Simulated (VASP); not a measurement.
**BP in VASP: one cell, several levels of theory**

Zincblende BP, strained and with displaced atoms is computed at one geometry. Runs: PBE, r2SCAN. The results are then set beside those of the unnamed code for the same cell.

Code: VASP 6.6.1. PAW datasets, plane waves. (Simulation; spin polarisation is off.)

## Step 1: The system as given

Space group P1 (No. 1), triclinic; conventional cell a = 3.133 Å, b = 3.173 Å, c = 3.241 Å, α = 61.8°, β = 63.1°, γ = 60.6°, 11.84 Å³ an atom. Around B lie 4 P at 1.86–2.13 Å; around P lie 4 B at 1.86–2.13 Å.

Structure file:

```cif
data_structure
_symmetry_space_group_name_H-M 'P 1'
_symmetry_Int_Tables_number 1
_cell_length_a 3.1325
_cell_length_b 3.2408
_cell_length_c 3.1730
_cell_angle_alpha 61.763
_cell_angle_beta 60.591
_cell_angle_gamma 63.099
_cell_volume 23.68
loop_
_atom_site_label
_atom_site_type_symbol
_atom_site_fract_x
_atom_site_fract_y
_atom_site_fract_z
_atom_site_occupancy
B1 B 0.00890 0.03270 0.98190 1
P1 P 0.25990 0.25350 0.23550 1
```

## Step 2: PBE at this geometry

INCAR

```
ENCUT = 520.000000
SIGMA = 0.020000
EDIFF = 1.00e-07
GGA = PE
PREC = Accurate
IBRION = -1
ISIF = 2
ISMEAR = -1
NBANDS = 11
NELM = 120
NSW = 0
LASPH = .TRUE.
LCHARG = .FALSE.
LWAVE = .FALSE.
LREAL = .FALSE.
```

KPOINTS

```
KPOINTS created by Atomic Simulation Environment
0
Gamma
8 8 8
0 0 0
```

POSCAR

```
B  P
 1.0000000000000000
    -0.0370000000000000    2.2460000000000000    2.1833000000000000
     2.3199000000000001   -0.1137000000000000    2.2601000000000000
     2.2421000000000002    2.2448999999999999   -0.0359000000000000
 B   P
   1   1
Cartesian
  2.2770494200000000  2.2205387200000000  0.0580864300000000
  1.1064929000000001  1.0835863999999999  1.1319205700000001
```

Potentials: the recommended PBE PAW datasets, 8 valence electrons in the neutral cell.

OSZICAR:

```text
N       E                     dE             d eps       ncg     rms          rms(c)
DAV:   1     0.917283830887E+01    0.91728E+01   -0.38158E+03  5720   0.642E+02
DAV:   2    -0.128419218508E+02   -0.22015E+02   -0.21089E+02  7446   0.109E+02
DAV:   3    -0.134631899249E+02   -0.62127E+00   -0.61978E+00  7212   0.160E+01
DAV:   4    -0.134655993567E+02   -0.24094E-02   -0.24092E-02  6519   0.119E+00
DAV:   5    -0.134656125414E+02   -0.13185E-04   -0.13185E-04  7201   0.874E-02    0.727E+00
DAV:   6    -0.128428164522E+02    0.62280E+00   -0.14540E+00  6557   0.522E+00    0.387E+00
DAV:   7    -0.127502622488E+02    0.92554E-01   -0.23425E-01  7186   0.249E+00    0.137E+00
DAV:   8    -0.127423762054E+02    0.78860E-02   -0.28844E-02  6884   0.974E-01    0.224E-01
DAV:   9    -0.127427374210E+02   -0.36122E-03   -0.90380E-04  6725   0.201E-01    0.120E-01
DAV:  10    -0.127428844547E+02   -0.14703E-03   -0.24723E-04  6530   0.991E-02    0.222E-02
DAV:  11    -0.127428930892E+02   -0.86345E-05   -0.10404E-05  7371   0.227E-02    0.206E-02
DAV:  12    -0.127428956013E+02   -0.25121E-05   -0.29092E-06  6600   0.112E-02    0.259E-03
DAV:  13    -0.127428956372E+02   -0.35815E-07   -0.27529E-07  7474   0.328E-03
   1 F= -.12742896E+02 E0= -.12742896E+02  d E =-.227922E-07
```

From OUTCAR:

```text
k-points           NKPTS =    260   k-points in BZ     NKDIM =    260   number of bands    NBANDS=     11

   NELECT =       8.0000    total number of electrons

   dimension x,y,z NGX =    24 NGY =   24 NGZ =   24
   dimension x,y,z NGXF=    48 NGYF=   48 NGZF=   48

  energy-cutoff  :      520.00
  volume of cell :       23.68
      direct lattice vectors                 reciprocal lattice vectors
    -0.037000000  2.246000000  2.183300000    -0.214061144  0.217482917  0.230666013
     2.319900000 -0.113700000  2.260100000     0.210358278 -0.206639457  0.216138633
     2.242100000  2.244900000 -0.035900000     0.224820288  0.217398754 -0.219832020

 k-points in reciprocal lattice and weights: KPOINTS created by Atomic Simulation Env
   0.00000000  0.00000000  0.00000000       0.002
   0.12500000  0.00000000 -0.00000000       0.004
   0.25000000  0.00000000 -0.00000000       0.004
   0.37500000  0.00000000 -0.00000000       0.004
   0.50000000  0.00000000 -0.00000000       0.002
  -0.00000000  0.12500000 -0.00000000       0.004
   0.12500000  0.12500000 -0.00000000       0.004
   0.25000000  0.12500000 -0.00000000       0.004
[... 252 more k-points ...]

 E-fermi :   8.0594

 k-point     1 :       0.0000    0.0000    0.0000
  band No.  band energies     occupation
      1      -8.1190      2.00000
      2       6.6522      2.00000
      3       7.2709      2.00000
      4       7.8319      1.99998
      5       9.2473      0.00000
      6      10.7582      0.00000
      7      11.6158      0.00000
      8      14.7148      0.00000
      9      18.7110      0.00000
     10      19.0813      0.00000
     11      19.7722      0.00000

 k-point     2 :       0.1250    0.0000   -0.0000
  band No.  band energies     occupation
      1      -7.8371      2.00000
      2       5.3976      2.00000
      3       6.3346      2.00000
      4       7.2767      2.00000
      5       9.9574      0.00000
      6      11.2109      0.00000
      7      12.2258      0.00000
      8      15.4726      0.00000
      9      18.3008      0.00000
     10      18.3393      0.00000
     11      19.8800      0.00000

 k-point     3 :       0.2500    0.0000   -0.0000
  band No.  band energies     occupation
      1      -7.0096      2.00000
      2       2.4642      2.00000
      3       5.5925      2.00000
      4       6.6253      2.00000
      5      10.6808      0.00000
      6      11.3797      0.00000
      7      12.9822      0.00000
      8      16.6531      0.00000
      9      17.9562      0.00000
     10      18.3182      0.00000
     11      20.4637      0.00000

 k-point     4 :       0.3750    0.0000   -0.0000
  band No.  band energies     occupation
      1      -5.7412      2.00000
      2      -0.2521      2.00000
      3       5.0587      2.00000
      4       6.2529      2.00000
      5      10.7444      0.00000
      6      11.2538      0.00000
      7      13.0036      0.00000
      8      17.2411      0.00000
      9      19.0162      0.00000
     10      20.1434      0.00000
     11      21.4853      0.00000

 k-point     5 :       0.5000    0.0000   -0.0000
  band No.  band energies     occupation
      1      -4.7729      2.00000
      2      -1.7223      2.00000
      3       4.8708      2.00000
      4       6.1390      2.00000
      5      10.6988      0.00000
      6      11.1215      0.00000
      7      12.8844      0.00000
      8      17.2706      0.00000
      9      20.6069      0.00000
     10      22.0043      0.00000
     11      22.3830      0.00000

 k-point     6 :      -0.0000    0.1250   -0.0000
  band No.  band energies     occupation
      1      -7.8719      2.00000
      2       5.2823      2.00000
      3       6.4253      2.00000
      4       7.0143      2.00000
      5      10.9269      0.00000
      6      11.1579      0.00000
      7      11.9985      0.00000
      8      15.2123      0.00000
      9      18.5732      0.00000
     10      19.0309      0.00000
     11      19.5419      0.00000

 k-point     7 :       0.1250    0.1250   -0.0000
  band No.  band energies     occupation
      1      -7.7372      2.00000
      2       5.7113      2.00000
      3       5.9548      2.00000
      4       6.3433      2.00000
      5       9.7805      0.00000
      6      11.8640      0.00000
      7      12.7298      0.00000
      8      14.9593      0.00000
      9      17.8579      0.00000
     10      19.4660      0.00000
     11      20.1580      0.00000

[... the tables of k-points 8 to 260 left out ...]

  Total       -0.0591460     -0.0119195      0.8847353      1.7680282      1.7644940     -0.1130282
  in kB       -4.0012769     -0.8063666     59.8531040    119.6086245    119.3695315     -7.6464562
  external PRESSURE =      18.3484868 kB  Pullay stress =       0.0000000 kB

 POSITION                                       TOTAL-FORCE (eV/Angst)
 -----------------------------------------------------------------------------------
      2.27705      2.22054      0.05809        -1.311984     -0.242593     -1.422123
      1.10649      1.08359      1.13192         1.311984      0.242593      1.422123
 -----------------------------------------------------------------------------------
    total drift:                                0.000029      0.000056      0.000042

  FREE ENERGIE OF THE ION-ELECTRON SYSTEM (eV)
  ---------------------------------------------------
  free  energy   TOTEN  =       -12.7428956372 eV

  energy  without entropy=      -12.7428956144  energy(sigma->0) =      -12.74289563
```

Gap with PBE: 0.46 eV, valence top at Γ, conduction bottom at (0.50, 0.50, 0.00) among the points of the k mesh. Least direct gap: 1.42 eV. Pressure: 1.83 GPa, and the largest force is 1.950 eV/Å, on atom 1 (B).

## Step 3: Single point with r2SCAN

Edit INCAR of step 2 so:

```diff
@@ -3,3 +3,4 @@
 EDIFF = 1.00e-07
-GGA = PE
+ALGO = Normal
+METAGGA = R2SCAN
 PREC = Accurate
```

KPOINTS is that of step 2.

POSCAR is that of step 2.

OSZICAR:

```text
N       E                     dE             d eps       ncg     rms          rms(c)
DAV:   1     0.422814868474E+01    0.42281E+01   -0.39378E+03  5720   0.662E+02
DAV:   2    -0.183715747776E+02   -0.22600E+02   -0.21624E+02  7448   0.112E+02
DAV:   3    -0.190038016017E+02   -0.63223E+00   -0.63072E+00  7247   0.164E+01
DAV:   4    -0.190061022396E+02   -0.23006E-02   -0.23004E-02  6517   0.117E+00
DAV:   5    -0.190061142355E+02   -0.11996E-04   -0.11996E-04  7174   0.845E-02    0.798E+00
DAV:   6    -0.171696667931E+02    0.18364E+01   -0.10611E+00  6696   0.541E+00    0.476E+00
DAV:   7    -0.171205251694E+02    0.49142E-01   -0.22074E-01  6937   0.261E+00    0.145E+00
DAV:   8    -0.171182597414E+02    0.22654E-02   -0.19353E-02  7001   0.102E+00    0.194E-01
DAV:   9    -0.171185824634E+02   -0.32272E-03   -0.83331E-04  6816   0.216E-01    0.865E-02
DAV:  10    -0.171186333973E+02   -0.50934E-04   -0.11930E-04  6312   0.765E-02    0.197E-02
DAV:  11    -0.171186347467E+02   -0.13494E-05   -0.73658E-06  7082   0.197E-02    0.150E-02
DAV:  12    -0.171186354829E+02   -0.73621E-06   -0.14139E-06  6653   0.790E-03    0.245E-03
DAV:  13    -0.171186354820E+02    0.86993E-09   -0.23317E-07  4205   0.271E-03
   1 F= -.17118635E+02 E0= -.17118635E+02  d E =-.620690E-09
```

OUTCAR, selected sections:

```text
k-points           NKPTS =    260   k-points in BZ     NKDIM =    260   number of bands    NBANDS=     11

   NELECT =       8.0000    total number of electrons

   dimension x,y,z NGX =    24 NGY =   24 NGZ =   24
   dimension x,y,z NGXF=    48 NGYF=   48 NGZF=   48

  energy-cutoff  :      520.00
  volume of cell :       23.68
      direct lattice vectors                 reciprocal lattice vectors
    -0.037000000  2.246000000  2.183300000    -0.214061144  0.217482917  0.230666013
     2.319900000 -0.113700000  2.260100000     0.210358278 -0.206639457  0.216138633
     2.242100000  2.244900000 -0.035900000     0.224820288  0.217398754 -0.219832020

 k-points in reciprocal lattice and weights: KPOINTS created by Atomic Simulation Env
   0.00000000  0.00000000  0.00000000       0.002
   0.12500000  0.00000000 -0.00000000       0.004
   0.25000000  0.00000000 -0.00000000       0.004
   0.37500000  0.00000000 -0.00000000       0.004
   0.50000000  0.00000000 -0.00000000       0.002
  -0.00000000  0.12500000 -0.00000000       0.004
   0.12500000  0.12500000 -0.00000000       0.004
   0.25000000  0.12500000 -0.00000000       0.004
[... 252 more k-points ...]

 E-fermi :   8.1344

 k-point     1 :       0.0000    0.0000    0.0000
  band No.  band energies     occupation
      1      -8.9608      2.00000
      2       6.5655      2.00000
      3       7.2253      2.00000
      4       7.8290      2.00000
      5       9.3790      0.00000
      6      10.9556      0.00000
      7      11.8585      0.00000
      8      15.3078      0.00000
      9      19.5277      0.00000
     10      19.5699      0.00000
     11      20.2716      0.00000

 k-point     2 :       0.1250    0.0000   -0.0000
  band No.  band energies     occupation
      1      -8.6643      2.00000
      2       5.2529      2.00000
      3       6.2305      2.00000
      4       7.2440      2.00000
      5      10.1335      0.00000
      6      11.4669      0.00000
      7      12.5119      0.00000
      8      16.0949      0.00000
      9      18.7955      0.00000
     10      18.8741      0.00000
     11      20.7065      0.00000

 k-point     3 :       0.2500    0.0000   -0.0000
  band No.  band energies     occupation
      1      -7.7944      2.00000
      2       2.1680      2.00000
      3       5.4434      2.00000
      4       6.5513      2.00000
      5      10.9263      0.00000
      6      11.6658      0.00000
      7      13.3132      0.00000
      8      17.3054      0.00000
      9      18.5311      0.00000
     10      18.8459      0.00000
     11      21.2802      0.00000

 k-point     4 :       0.3750    0.0000   -0.0000
  band No.  band energies     occupation
      1      -6.4610      2.00000
      2      -0.6885      2.00000
      3       4.8772      2.00000
      4       6.1521      2.00000
      5      11.0183      0.00000
      6      11.5225      0.00000
      7      13.3239      0.00000
      8      17.9731      0.00000
      9      19.6505      0.00000
     10      20.8039      0.00000
     11      22.3603      0.00000

 k-point     5 :       0.5000    0.0000   -0.0000
  band No.  band energies     occupation
      1      -5.4433      2.00000
      2      -2.2342      2.00000
      3       4.6778      2.00000
      4       6.0292      2.00000
      5      10.9728      0.00000
      6      11.3824      0.00000
      7      13.1937      0.00000
      8      18.0087      0.00000
      9      21.3945      0.00000
     10      22.7972      0.00000
     11      23.2003      0.00000

 k-point     6 :      -0.0000    0.1250   -0.0000
  band No.  band energies     occupation
      1      -8.7013      2.00000
      2       5.1517      2.00000
      3       6.3243      2.00000
      4       6.9528      2.00000
      5      11.1636      0.00000
      6      11.3903      0.00000
      7      12.2658      0.00000
      8      15.8325      0.00000
      9      19.0625      0.00000
     10      19.5593      0.00000
     11      20.3888      0.00000

 k-point     7 :       0.1250    0.1250   -0.0000
  band No.  band energies     occupation
      1      -8.5594      2.00000
      2       5.5730      2.00000
      3       5.8429      2.00000
      4       6.2569      2.00000
      5       9.9584      0.00000
      6      12.1506      0.00000
      7      13.0515      0.00000
      8      15.5077      0.00000
      9      18.4241      0.00000
     10      19.9558      0.00000
     11      21.0382      0.00000

[... the tables of k-points 8 to 260 left out ...]

  Total       -0.3099430     -0.2647846      0.7099400      1.7781018      1.7815306     -0.1149641
  in kB      -20.9679102    -17.9129075     48.0280490    120.2901096    120.5220712     -7.7774190
  external PRESSURE =       3.0490771 kB  Pullay stress =       0.0000000 kB

 POSITION                                       TOTAL-FORCE (eV/Angst)
 -----------------------------------------------------------------------------------
      2.27705      2.22054      0.05809        -1.318313     -0.254317     -1.434382
      1.10649      1.08359      1.13192         1.318313      0.254317      1.434382
 -----------------------------------------------------------------------------------
    total drift:                               -0.000018      0.000044      0.000125

  FREE ENERGIE OF THE ION-ELECTRON SYSTEM (eV)
  ---------------------------------------------------
  free  energy   TOTEN  =       -17.1186354820 eV

  energy  without entropy=      -17.1186354814  energy(sigma->0) =      -17.11863548
```

r2SCAN gives an indirect gap of 0.61 eV, from Γ to (0.50, 0.50, 0.00) among the points of the k mesh; the least direct gap is 1.55 eV. The pressure is 0.30 GPa, and the largest force is 1.965 eV/Å, on atom 1 (B).

## Step 4: What came out

```
 level  gap (eV)  pressure (GPa)  largest force (eV/Å)  unnamed: gap (eV)  unnamed: pressure (GPa)  unnamed: force (eV/Å)
   PBE     0.46*            1.83                 1.950              0.46                    2.07                 1.960
r2SCAN     0.61*            0.30                 1.965              0.58                    0.80                 1.977
```

A star marks a gap among the mesh's points alone.

What this shows: The gap spans 0.46 eV (PBE) to 0.61 eV (r2SCAN). The pressure is highest with PBE (1.8 GPa) and lowest with r2SCAN (0.3 GPa), which orders the cells that they would relax to. Forces up to 1.96 eV/Å (r2SCAN) show atoms off their equilibrium places at that level; the least is 1.950 eV/Å (PBE). The two codes have different PAW datasets and cutoffs.
